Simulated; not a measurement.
Single point with PBE, no spin polarisation. Cutoff 420 eV, PAW datasets, 7×7×7 Γ-centred k mesh, fermi-dirac filling (width 0.052 eV).

Computed maps in the lattice plane spanned by a (left to right, 4.18 Å, 13 points from zero) and b (bottom to top, 4.18 Å, 13 points from zero), 60° apart, at height 0.750 along c. The fields are smooth PAW ones with compensation charges, not the true ones near nuclei.

Valence density. Digits on a logarithmic scale: 0 up to 0.03 e/Å³, each further digit a factor of 1.6, 9 from 1.3 e/Å³ up:
```
6654589999866
6654469999866
7887556899766
7999866677655
6999987666544
5899998666654
5699998667887
8668997557999
9966776446999
9976665445799
9986688755689
9976799986678
7765699998767
```

The cell is B$_{2}$O$_{3}$. Which atoms lie within 0.2 Å of this plane, and where (fractions of a and b)?

O at (0.55, 0.95), O at (0.25, 0.55), O at (0.95, 0.25). The whole cell:
```
B O
1.0
     2.08979    3.61962    0.00000
    -2.08979    3.61962    0.00000
     0.00000   -2.41308    3.76230
B O
4 6
Cartesian
  0.0000 2.4131 0.2554
  0.0000 0.0000 1.6258
  0.0000 2.4131 3.5069
  0.0000 4.8262 2.1365
  -0.8250 3.6196 2.8217
  -0.6324 1.0953 2.8217
  1.4574 2.5243 2.8217
  0.8250 1.2065 0.9406
  0.6324 3.7309 0.9406
  -1.4574 2.3018 0.9406
```

Origin: a known structure type with other elements, at an estimated volume, so it need not be a known compound. Caveats: atoms or cell far from equilibrium.

Run time: the run behind this (10 atoms in its input) needed 63 s of wall time on one thread (processor not recorded). The program was a development build.
